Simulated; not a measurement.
**linear Li chain: how converged is the conductance?**

How cheap may the settings be?

Main program and level: unnamed code; DFT PBE, plane waves, PAW; relaxation of a chain's period, in the first sound run; inputs show where later runs differ.

## 1. The structure

The cell holds 1 atom: 1 Li. Its edges and angles: a = 7.500 Å, b = 7.500 Å, c = 2.381 Å, α = 90.0°, β = 90.0°, γ = 90.0°. Vacuum lies along a and b. The structure's axis is c.

## 2. The relaxed wire

Band widths follow the bond lengths, so the chain is relaxed first. The atoms and the third cell vector are free; the box across stays fixed as vacuum. Moments are seeded so that a magnetic state can form if it lies lower. A Fermi-Dirac smearing is set since the result may be a metal. The pressure printed is a third of the stress's trace over the whole box, vacuum included; only the stress along the axis is relaxed.

Contents of input.yaml:

```yaml
crystal:
  lattice:
    - [7.5, 0.0, 0.0]
    - [0.0, 7.5, 0.0]
    - [0.0, 0.0, 2.3808]
  atoms:
    - { symbol: Li, position: [0.5, 0.5, 0.0], spin: 0.5 }
magnetization:
  spin_polarized: true
kpoints:
  mp_grid: { grid: [1, 1, 34] }
scf:
  occupations: { method: fermi_dirac, width: 0.05 }
hamiltonian:
  xc: pbe
relax:
  cell: { fix: [a, b, alpha, beta, gamma] }
  max_steps: 60
```

Command:

```
$ dft run input.yaml --threads 4 --pin off --max-ram 8192MiB --backend cpu --events-out ev --progress --plain --runs-dir out
```

Numbers of over 12 decimals in the logs are rounded to 6 here.

Output:

```text
Engine: dft, x86_64-unknown-linux-gnu
Pseudopotentials: kind: paw
Pseudopotential: Li, paw, valence charge 3, recommended cutoff 420 eV (normal), Li.paw
Functional definition: PBE
  parameter kappa = 0.804
  parameter beta = 0.066725
  exchange = pbe_x(kappa = kappa, mu = beta*pi^2/3)
  correlation = pbe_c(beta = beta)
Crystal: 1 atoms, lattice volume = 133.920 Å³
Basis set: ecut = 420 eV, 2599 PW (Γ), exchange–correlation on 108×108×32 points (8 copies of the dense FFT grid, shifted against one another)
Bands: 6, of which v1, the nominal top of the filled ones, is band 2 counted from 1 (1 counted from 0)
Symmetry: 16 space group operations
Space group: P4/mmm (ITA 123), of the structure as read, at distance tolerance 5.1e-5 Å
Magnetic group: BNS 123.339 (UNI 999), of the structure as read, at distance tolerance 5.1e-5 Å
k-points: 18 of 34
Non-local potential: Li, projectors of the file, l = 0: 3, l = 1: 2, l = 2: 1
PAW form: soft (Blöchl's): semilocal exchange-correlation on the pseudo side does not see the compensation charge
PAW one-centre angular grid: Li, 110 points (default); XC on 64 Gauss nodes
Initial density: superposition of atomic densities (neutral atoms: chi_scale 0, normalization atom)
Starting moments: Σ|m| = 0.5 μB on 1 of 1 site
Initial wavefunctions: pseudopotential atomic-orbital guess
Functional: x = pbe(κ = 0.804, μ = 0.219515), c = pbe(β = 0.066725)
iter 1 solved again at ethr=1.64e-3 eV; its pass at ethr=3.10e-3 eV (dr2=4.91e-2 eV) is discarded
SCF iter   1: F=—  HF=-203.292667 eV  |F-HF|=—  |Δ(HF+E_count)|=         —  Δρ=1.91e-2 (↑1.89e-2 ↓1.91e-2)  dr2=4.96e-2  dr2_m=4.38e-1  M=0.089 μB ∫|m|=0.090 μB  β_m=0.30  ethr=1.64e-3  ⟨swp⟩=1.0  Hψ=2287  notcnv=0
preconditioner: auto → LDOS  [metal: Δε(μ)=0.102 eV  Ē_g=4.738 eV  σ=0.050 eV  W_gap=0.47  n_scr=8 (ndim 8)  ℏωp=3.2 eV  f_vac=0.288  D(μ)=0.53/eV (n_scr^D=4)]
spin=Collinear: LDOS preconditioning applied to the charge; magnetization (m = ρ↑ − ρ↓) channel mixes plain (no charge-response kernel on spin).
SCF iter   2: F=—  HF=-203.390845 eV  |F-HF|=—  |Δ(HF+E_count)|=   9.82e-2  Δρ=1.36e-2 (↑1.33e-2 ↓1.36e-2)  dr2=3.29e-2  dr2_m=2.19e-1  M=0.072 μB ∫|m|=0.073 μB  β_m=0.30  ethr=1.64e-3  ⟨swp⟩=1.6  Hψ=242  notcnv=0
SCF iter   3: F=—  HF=-203.435291 eV  |F-HF|=—  |Δ(HF+E_count)|=   4.44e-2  Δρ=9.50e-3 (↑9.47e-3 ↓9.50e-3)  dr2=6.12e-4  dr2_m=1.10e-1  M=0.055 μB ∫|m|=0.056 μB  β_m=0.30  ethr=1.10e-3  ⟨swp⟩=2.6  Hψ=400  notcnv=0
SCF iter   4: F=—  HF=-203.462635 eV  |F-HF|=—  |Δ(HF+E_count)|=   2.73e-2  Δρ=6.75e-3 (↑6.71e-3 ↓6.75e-3)  dr2=3.45e-4  dr2_m=5.54e-2  M=0.043 μB ∫|m|=0.044 μB  β_m=0.30  ethr=2.04e-5  ⟨swp⟩=2.0  Hψ=422  notcnv=0
SCF iter   5: F=—  HF=-203.478002 eV  |F-HF|=—  |Δ(HF+E_count)|=   1.54e-2  Δρ=4.78e-3 (↑4.76e-3 ↓4.78e-3)  dr2=5.74e-6  dr2_m=2.79e-2  M=0.032 μB ∫|m|=0.033 μB  β_m=0.30  ethr=1.15e-5  ⟨swp⟩=2.0  Hψ=432  notcnv=0
SCF iter   6: F=—  HF=-203.485010 eV  |F-HF|=—  |Δ(HF+E_count)|=   7.01e-3  Δρ=3.39e-3 (↑3.38e-3 ↓3.39e-3)  dr2=2.45e-6  dr2_m=1.41e-2  M=0.025 μB ∫|m|=0.026 μB  β_m=0.30  ethr=1.91e-7  ⟨swp⟩=2.0  Hψ=274  notcnv=0
SCF iter   7: F=—  HF=-203.488688 eV  |F-HF|=—  |Δ(HF+E_count)|=   3.68e-3  Δρ=2.41e-3 (↑2.41e-3 ↓2.41e-3)  dr2=3.24e-7  dr2_m=7.11e-3  M=0.019 μB ∫|m|=0.020 μB  β_m=0.30  ethr=8.16e-8  ⟨swp⟩=2.0  Hψ=383  notcnv=0
Mixer restart at iter 7: flushing history
spin-set hold released at iteration 7 (site moments contracting): the magnetisation degrees of freedom join the quasi-Newton model from the next iteration; the mixer history was flushed
SCF iter   8: F=—  HF=-203.490617 eV  |F-HF|=—  |Δ(HF+E_count)|=   1.93e-3  Δρ=1.71e-3 (↑1.71e-3 ↓1.71e-3)  dr2=1.23e-7  dr2_m=3.60e-3  M=0.015 μB ∫|m|=0.016 μB  β_m=0.65  ethr=1.08e-8  ⟨swp⟩=2.1  Hψ=276  notcnv=0
SCF iter   9: F=—  HF=-203.492852 eV  |F-HF|=—  |Δ(HF+E_count)|=   2.24e-3  Δρ=6.05e-5 (↑6.05e-5 ↓5.97e-5)  dr2=6.63e-9  dr2_m=4.43e-6  M=0.003 μB ∫|m|=0.004 μB  β_m=0.82  ethr=4.11e-9  ⟨swp⟩=3.0  Hψ=331  notcnv=0
SCF iter  10: F=—  HF=-203.492895 eV  |F-HF|=—  |Δ(HF+E_count)|=   4.27e-5  Δρ=2.87e-5 (↑2.87e-5 ↓2.80e-5)  dr2=4.14e-9  dr2_m=9.87e-7  M=0.002 μB ∫|m|=0.002 μB  β_m=0.91  ethr=2.21e-10  ⟨swp⟩=4.5  Hψ=512  notcnv=0
SCF iter  11: F=—  HF=-203.492904 eV  |F-HF|=—  |Δ(HF+E_count)|=   8.69e-6  Δρ=4.21e-6 (↑4.21e-6 ↓4.15e-6)  dr2=6.97e-11  dr2_m=2.14e-8  M=0.000 μB ∫|m|=0.000 μB  β_m=0.96  ethr=1.38e-10  ⟨swp⟩=4.2  Hψ=486  notcnv=0
SCF iter  12: F=—  HF=-203.492904 eV  |F-HF|=—  |Δ(HF+E_count)|=   1.93e-7  Δρ=1.18e-7 (↑1.18e-7 ↓1.14e-7)  dr2=9.73e-13  dr2_m=1.60e-11  M=-0.000 μB ∫|m|=0.000 μB  β_m=0.98  ethr=2.32e-12  ⟨swp⟩=3.5  Hψ=455  notcnv=0
SCF iter  13: F=-203.492904 eV  HF=-203.492904 eV  |F-HF|=8.90e-12  |Δ(HF+E_count)|=  3.17e-10  Δρ=2.02e-8 (↑2.02e-8 ↓2.01e-8)  dr2=2.59e-13  dr2_m=4.73e-13  M=-0.000 μB ∫|m|=0.000 μB  ethr=1.00e-12  ⟨swp⟩=2.1  Hψ=380  notcnv=0
WARN: the starting moments were not kept: the SCF closed with an absolute magnetisation of 8.6e-7 μB, where they sum to 0.5 μB in size (1 site). That is at most 0.1 of that sum. Measured as dr2_m measures the in/out step, that magnetisation stands 6.0e-14 eV from none, at or under the dr2_threshold of 1.0e-7 eV: it is no larger than a step whose dr2_m would equal this threshold. The system may hold no moment; this SC [...]
SCF 1 converged in 13 iterations: F = -203.492904 eV  dr2 = 2.59e-13
  greatest PAW one-centre occupation: 1.000 electrons in one spin orbital (limit 2), on the Li atom at site 0 (counted from 0), in its partial waves of l = 0
relax step   1: F+E_penalty+E_count = -203.49290404 eV  Δ(F+E_penalty+E_count) = +0.000e0 eV  max|allowed force component| = 0.000e0 eV/Å  Δτ_max = 0.0000 Å  P = +0.635 GPa  Ω = 133.920 Å³  fix = [a, b, alpha, beta, gamma]  reactions: a -0.333, b -0.333 GPa  (13 SCF iters, dr2 threshold 1.00e-7 eV, accepted)
Crystal: 1 atoms, lattice volume = 140.449 Å³
Basis set: ecut = 420 eV, 2745 PW (Γ), exchange–correlation on 108×108×32 points (8 copies of the dense FFT grid, shifted against one another)
Initial density: handed on by an earlier stage of this run
Starting moments: Σ|m| = 0.5 μB on 1 of 1 site; this step starts from the density that it was given
Initial wavefunctions: those handed on with the density
iter 1 solved again at ethr=1.34e-5 eV; its pass at ethr=3.10e-3 eV (dr2=4.02e-4 eV) is discarded
SCF iter   1: F=—  HF=-203.580473 eV  |F-HF|=—  |Δ(HF+E_count)|=         —  Δρ=8.17e-4 (↑7.93e-4 ↓8.17e-4)  dr2=4.02e-4  dr2_m=8.09e-4  M=-0.005 μB ∫|m|=0.006 μB  β_m=0.30  ethr=1.34e-5  ⟨swp⟩=1.1  Hψ=2230  notcnv=0
[...]
relax step   8: F+E_penalty+E_count = -203.72459523 eV  Δ(F+E_penalty+E_count) = -2.506e-5 eV  max|allowed force component| = 0.000e0 eV/Å  Δτ_max = 0.0000 Å  P = -0.207 GPa  Ω = 169.392 Å³  energy of the carried Pulay correction = -2.010e-5 eV  fix = [a, b, alpha, beta, gamma]  reactions: a -0.310, b -0.310 GPa  (7 SCF iters, accepted)
Basis set: ecut = 420 eV, 3323 PW (Γ), exchange–correlation on 108×108×48 points (8 copies of the dense FFT grid, shifted against one another)
Initial wavefunctions: pseudopotential atomic-orbital guess (no wavefunctions were taken with the density)
iter 1 solved again at ethr=1.13e-6 eV; its pass at ethr=3.10e-3 eV (dr2=3.39e-5 eV) is discarded
SCF iter   1: F=—  HF=-203.721513 eV  |F-HF|=—  |Δ(HF+E_count)|=         —  Δρ=1.36e-4 (↑1.36e-4 ↓1.36e-4)  dr2=2.62e-5  dr2_m=1.60e-13  M=-0.000 μB ∫|m|=0.000 μB  β_m=0.30  ethr=1.13e-6  ⟨swp⟩=2.7  Hψ=2404  notcnv=0
preconditioner: auto → none  [insulator: Δε(μ)=0.171 eV  Ē_g=3.901 eV  σ=0.050 eV  W_gap=0.69  n_scr=8 (ndim 8)  ℏωp=2.9 eV  f_vac=0.292  D(μ)=0.64/eV (n_scr^D=0)  ε∞_Penn≈1.5]
SCF iter   2: F=—  HF=-203.723461 eV  |F-HF|=—  |Δ(HF+E_count)|=   1.95e-3  Δρ=9.48e-5 (↑9.48e-5 ↓9.48e-5)  dr2=3.46e-6  dr2_m=1.20e-13  M=-0.000 μB ∫|m|=0.000 μB  β_m=0.38  ethr=8.73e-7  ⟨swp⟩=1.9  Hψ=320  notcnv=0
SCF iter   3: F=—  HF=-203.725370 eV  |F-HF|=—  |Δ(HF+E_count)|=   1.91e-3  Δρ=4.72e-5 (↑4.72e-5 ↓4.72e-5)  dr2=2.67e-6  dr2_m=7.22e-14  M=-0.000 μB ∫|m|=0.000 μB  β_m=0.69  ethr=1.15e-7  ⟨swp⟩=3.0  Hψ=406  notcnv=0
SCF iter   4: F=—  HF=-203.726276 eV  |F-HF|=—  |Δ(HF+E_count)|=   9.06e-4  Δρ=1.53e-5 (↑1.53e-5 ↓1.53e-5)  dr2=7.57e-7  dr2_m=2.19e-14  M=-0.000 μB ∫|m|=0.000 μB  β_m=0.82  ethr=8.91e-8  ⟨swp⟩=2.9  Hψ=388  notcnv=0
SCF iter   5: F=—  HF=-203.726429 eV  |F-HF|=—  |Δ(HF+E_count)|=   1.53e-4  Δρ=2.51e-6 (↑2.51e-6 ↓2.51e-6)  dr2=1.16e-8  dr2_m=4.50e-15  M=-0.000 μB ∫|m|=0.000 μB  β_m=0.91  ethr=2.52e-8  ⟨swp⟩=2.1  Hψ=332  notcnv=0
SCF iter   6: F=—  HF=-203.726435 eV  |F-HF|=—  |Δ(HF+E_count)|=   5.31e-6  Δρ=3.35e-7 (↑3.35e-7 ↓3.35e-7)  dr2=1.35e-9  dr2_m=1.05e-15  M=-0.000 μB ∫|m|=0.000 μB  β_m=0.95  ethr=3.87e-10  ⟨swp⟩=2.7  Hψ=276  notcnv=0
SCF iter   7: F=—  HF=-203.726435 eV  |F-HF|=—  |Δ(HF+E_count)|=   9.18e-8  Δρ=3.97e-8 (↑3.93e-8 ↓3.97e-8)  dr2=3.60e-11  dr2_m=1.40e-16  M=-0.000 μB ∫|m|=0.000 μB  β_m=0.95  ethr=4.51e-11  ⟨swp⟩=2.2  Hψ=260  notcnv=0
SCF iter   8: F=—  HF=-203.726506 eV  |F-HF|=—  |Δ(HF+E_count)|=   7.08e-5  Δρ=4.76e-7 (↑4.76e-7 ↓4.76e-7)  dr2=4.14e-9  dr2_m=4.25e-17  M=-0.000 μB ∫|m|=0.000 μB  β_m=0.95  ethr=1.00e-12  ⟨swp⟩=6.7  Hψ=624  notcnv=0
SCF iter   9: F=—  HF=-203.726506 eV  |F-HF|=—  |Δ(HF+E_count)|=  7.99e-11  Δρ=4.75e-7 (↑4.75e-7 ↓4.75e-7)  dr2=4.12e-9  dr2_m=3.88e-17  M=-0.000 μB ∫|m|=0.000 μB  β_m=0.76  ethr=1.20e-12  ⟨swp⟩=1.5  Hψ=234  notcnv=0
SCF iter  10: F=—  HF=-203.726506 eV  |F-HF|=—  |Δ(HF+E_count)|=   3.91e-9  Δρ=4.80e-7 (↑4.80e-7 ↓4.80e-7)  dr2=4.08e-9  dr2_m=1.37e-17  M=-0.000 μB ∫|m|=0.000 μB  β_m=0.88  ethr=1.20e-12  ⟨swp⟩=1.6  Hψ=236  notcnv=0
SCF iter  11: F=—  HF=-203.726506 eV  |F-HF|=—  |Δ(HF+E_count)|=   1.25e-8  Δρ=5.03e-7 (↑5.03e-7 ↓5.03e-7)  dr2=4.34e-9  dr2_m=6.59e-19  M=0.000 μB ∫|m|=0.000 μB  β_m=0.58  ethr=1.20e-12  ⟨swp⟩=1.7  Hψ=240  notcnv=0
SCF iter  12: F=—  HF=-203.726506 eV  |F-HF|=—  |Δ(HF+E_count)|=   2.26e-8  Δρ=4.57e-7 (↑4.57e-7 ↓4.57e-7)  dr2=3.68e-9  dr2_m=2.81e-17  M=-0.000 μB ∫|m|=0.000 μB  β_m=0.49  ethr=1.20e-12  ⟨swp⟩=1.7  Hψ=240  notcnv=0
SCF iter  13: F=—  HF=-203.726506 eV  |F-HF|=—  |Δ(HF+E_count)|=   3.59e-8  Δρ=3.67e-7 (↑3.66e-7 ↓3.67e-7)  dr2=2.38e-9  dr2_m=1.72e-16  M=-0.000 μB ∫|m|=0.000 μB  β_m=0.37  ethr=1.20e-12  ⟨swp⟩=2.3  Hψ=266  notcnv=0
SCF iter  14: F=—  HF=-203.726506 eV  |F-HF|=—  |Δ(HF+E_count)|=   6.14e-8  Δρ=3.36e-8 (↑3.27e-8 ↓3.36e-8)  dr2=1.33e-11  dr2_m=1.29e-15  M=-0.000 μB ∫|m|=0.000 μB  β_m=0.69  ethr=1.20e-12  ⟨swp⟩=2.7  Hψ=300  notcnv=0
SCF iter  15: F=-203.726506 eV  HF=-203.726506 eV  |F-HF|=6.42e-12  |Δ(HF+E_count)|=  4.43e-10  Δρ=9.40e-9 (↑9.38e-9 ↓9.40e-9)  dr2=5.01e-13  dr2_m=6.03e-16  M=-0.000 μB ∫|m|=0.000 μB  ethr=1.00e-12  ⟨swp⟩=4.2  Hψ=504  notcnv=0
the starting moments were not kept: the SCF closed with an absolute magnetisation of 8.6e-8 μB, where they sum to 0.5 μB in size (1 site). That is at most 0.1 of that sum. Measured as dr2_m measures the in/out step, that magnetisation stands 5.9e-16 eV from none, at or under the dr2_threshold of 1.0e-11 eV: it is no larger than a step whose dr2_m would equal this threshold.
SCF 9 converged in 15 iterations: F = -203.726506 eV  dr2 = 5.01e-13
relax step   9: F+E_penalty+E_count = -203.72650565 eV  Δ(F+E_penalty+E_count) = -1.910e-3 eV  max|allowed force component| = 0.000e0 eV/Å  Δτ_max = 0.0000 Å  P = -0.192 GPa  Ω = 169.392 Å³  fix = [a, b, alpha, beta, gamma]  reactions: a -0.307, b -0.307 GPa  stress off target by 3.83e-2 GPa on what of the cell is left free  SCF on the basis re-selected at this cell (its energy is not comparable with the rows above)  (15 SCF iters)
basis re-selected at this cell: Δ(F+E_penalty+E_count) = -1.910e-3 eV, ΔP = +0.015 GPa vs the last step (what re-selecting the basis moved, of the pressure what is left beyond the Pulay correction that the steps carried, after the strain that the cell walked since its last selection, with what the two solves' SCF thresholds leave and, on support functions, any second-order correction that the steps lacked; it is no measure of the basis error at this ecutwfc). The dense FFT grid was sized anew with the basis: this SCF ran on 54×54×24 points, the steps before it on 54×54×16, so part of this shift can come from that change (see relax.cell in the input reference). [rest of the remark cut]
SCF converged after 15 iterations
Magnetization: -0.0000 μB (1.5000 up, 1.5000 down)
Absolute magnetization: 0.0000 μB (∫|ρ↑−ρ↓|, with the PAW one-centre terms)
Spin contamination: 0.0000 ħ² per cell (⟨S²⟩ above its minimum at these occupations)
Per-site moments (μB) at R_I (Å): [(-2.999434991127414e-8, 1.242209)]
Free energy (F): -203.726506 eV
Harris-Foulkes:  -203.726506 eV  (|F-HF|=6.42e-12)
Internal energy: -203.720980 eV  (E = F + TS)
E sigma→0 (E₀):  -203.723743 eV
Entropy (-TS):   -0.005525 eV (-5.525 meV/atom)
Fermi energy:    -2.792256 eV
--- Per-component energies (eV) ---
  E_band       = -104.869584
  E_kinetic    = 19.477036
  E_local      = -208.974322  (includes V_loc(G=0)·N_el)
  E_nonlocal   = -33.299719
  E_hartree    = 70.704937
  E_xc         = -8.558177
  E_vxc        = -10.964644  (∫ρ·V_xc dr)
  E_paw        = -20.951907  (= ΣΔE_a)
  E_vpaw       = -12.517820  (= ΣTr[D̂ρ^β])
  E_aug_tail   = 0.000010  (compensation charges beyond the density's cutoff)
  E_ewald      = -22.118839
  E_smearing   = -0.005525  (= −TS)
  E_closure    = -0.000000  (closes the sum)
  Σ components = -203.726506   (vs F -203.726506, Δ=0.00e0)
--- Forces (eV/Å), atoms counted from 1 ---
  atom   1  Li    -0.00000000     0.00000000     0.00000000
  max |Σ_I F_I| component: 1.58e-30 eV/Å
--- Stress (GPa, compression-positive) ---
       -0.306693       0.000000       0.000000
        0.000000      -0.306693       0.000000
        0.000000       0.000000       0.038293
  P = ⅓ Tr σ = -0.1917 GPa (-1.917 kbar)
--- Relaxed structure (8 steps of the walk, 8 accepted, 1 SCFs on fresh bases) ---
  F+E_penalty+E_count = -203.72650565 eV   max|allowed force component| = 0.000e0 eV/Å   (the final SCF, on the basis selected at the relaxed cell)
  cell:  # Å, volume = 169.3921 Å³
    - [7.5, 0.0, 0.0]
    - [0.0, 7.5, 0.0]
    - [0.0, 0.0, 3.011415]
  atoms:
    - { symbol: Li, position: [0.5, 0.5, 0.0] }
```

The job ended after 2.8 s (4 threads of AMD EPYC 9R45, shared host; peak memory 0.42 GiB).

The steps of the relaxation:

```csv
step,energy less that of the first step (eV),largest force component (eV/Å),pressure (GPa),volume (Å³)
1,0.0000,0.0000,0.64,133.92
2,-0.0896,0.0000,0.40,140.45
3,-0.1525,0.0000,0.21,146.94
4,-0.1946,0.0000,0.06,153.46
5,-0.2201,0.0000,-0.07,160.16
6,-0.2309,0.0000,-0.17,166.86
7,-0.2317,0.0000,-0.20,168.96
8,-0.2317,0.0000,-0.21,169.39
9*,-0.2336,0.0000,-0.19,169.39
```

Relaxation steps marked * repeat the geometry before them on a plane-wave basis chosen anew for their cell, so energy and pressure can jump there.

```csv
cell as run,before,after,change
c (Å),2.381,3.011,+26.5 %
```

Final coordinates:

```cif
data_structure
_symmetry_space_group_name_H-M 'P 1'
_symmetry_Int_Tables_number 1
_cell_length_a 7.5000
_cell_length_b 7.5000
_cell_length_c 3.0114
_cell_angle_alpha 90.000
_cell_angle_beta 90.000
_cell_angle_gamma 90.000
_cell_volume 169.39
loop_
_atom_site_label
_atom_site_type_symbol
_atom_site_fract_x
_atom_site_fract_y
_atom_site_fract_z
_atom_site_occupancy
Li1 Li 0.50000 0.50000 0.00000 1
```

This step gave:

| Item | Value |
| --- | --- |
| energy at zero smearing | -203.7237 eV |
| cell length along the wire | 3.011 Å |

The cell's length comes to 3.011 Å with no moment. That is +26 % against the start, more than a small adjustment.

The cell grew by 26.5 % in its periodic edges.

(Continued in part 2 of 4.)

[Logs are printed without paths, hosts, clocks, repeated set-up lines and the standing remarks that a program may print on its own settings, such as how far it seeks lower states.]

[Hosts, paths, dates, database ids (printed as entryN), source tags and the programs' standing remarks are cut or masked in the printed files.]
